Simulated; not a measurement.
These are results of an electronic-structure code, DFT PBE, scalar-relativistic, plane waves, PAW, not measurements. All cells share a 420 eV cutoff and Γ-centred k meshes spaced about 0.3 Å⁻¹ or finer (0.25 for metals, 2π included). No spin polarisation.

All energies are static (0 K, no zero-point motion).

Two relaxed structures of PbBrF:

1.

```
Pb Br F
1.0
     4.26431    0.00000    0.00000
    -2.13216    3.69300    0.00000
     0.00000    0.00000   10.37231
Pb Br F
2 2 2
Direct
  0.66667 0.33333 0.12271
  0.33333 0.66667 0.62271
  0.33333 0.66667 0.31002
  0.66667 0.33333 0.81002
  0.00000 0.00000 0.07491
  0.00000 0.00000 0.57491
```

2.

```
Pb Br F
1.0
     4.27984    0.00000    0.00000
    -2.13992    3.70645    0.00000
     0.00000    0.00000    4.55987
Pb Br F
1 1 1
Direct
  0.00000 0.00000 0.50000
  0.33333 0.66667 0.00000
  0.66667 0.33333 0.50000
```

**Question.** Which would you expect to be lower, and how large is the difference?

**Answer.** Cell 1 is lower, by 10 meV/atom. Cell 1 has space group P6_3mc (No. 186), 27.2 Å³/atom and a gap of 3.24 eV on its mesh; cell 2 has space group P-6m2 (No. 187), 24.1 Å³/atom and a gap of 2.82 eV. Counting Br or F atoms around Pb (for each partner element, those within 1.25 times its shortest distance or 1.15 times the sum of covalent radii, where it is the nearest in units of that sum or under 1.3; the shortest distance is added where it is long for a bond), cell 1 has Pb 7 and cell 2 has Pb 9 from 2.5 Å. The lower one is the more open, so pressure narrows the difference. Both come from trial cells of a structure search, whose lowest cell (P4/nmm, 24.1 Å³/atom) lies 53 meV/atom below the lower of the two. The part of the Crystallography Open Database at hand lists PbBrF in space group No. 129, which no cell shown has.

These runs have no spin–orbit coupling, which can matter for Pb. Kohn–Sham gaps at this level usually fall short of measured ones. The missing spin–orbit coupling can work the other way here. With atoms moved at random, cell 2 came back. Cell 1 had no clear such test and can be a saddle point. Some candidate types were left out of the draw beforehand, so a known form may be missing.

Run times: 3 of the runs behind this (PBE cell relaxation; inputs of 3 to 6 atoms) took 37 s to 1.8 min of wall time each, on one thread of Intel Xeon at 2.5 GHz (Skylake/Cascade Lake). Launch command: `dft run input.yaml --threads 1 --pin off --max-ram 2560MiB --backend cpu --events-out ev --progress --plain --runs-dir out`. The hosts were shared, and the program was a development build.
